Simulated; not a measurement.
Equilibrium properties in the fcc structure, computed with r²SCAN (all-electron LAPW, point nucleus), no spin polarisation, no spin–orbit coupling, Fermi–Dirac smearing of 0.1 eV, k-spacing 0.18 to 0.19 Å⁻¹:

| crystal | a₀ (Å) | V₀ (Å³/atom) | B₀ (GPa) |
| --- | --- | --- | --- |
| Ca | 5.568 | 43.15 | 17.9 |
| Ti | 4.113 | 17.39 | 111 |
| Co | 3.414 | 9.95 | 283 |
| Ni | 3.466 | 10.41 | 228 |
| Sr | 6.104 | 56.86 | 12.0 |
| Y | 5.111 | 33.38 | 36 |

Q: Give the same for Zn, Sc, Cu.

A: 
| crystal | a₀ (Å) | V₀ (Å³/atom) | B₀ (GPa) |
| --- | --- | --- | --- |
| Zn | 3.853 | 14.30 | 87 |
| Sc | 4.652 | 25.16 | 53 |
| Cu | 3.577 | 11.44 | 162 |

Model structures, not the usual forms at ambient conditions (metastable or hypothetical): Sc, Ti, Co, Zn, Y. The real material (Co, Ni) is magnetic: without spin this is a model state, and volume, stiffness and gap can lie far from those of the magnetic ground state. The k-mesh is modest, so these values aren't fully converged in k.
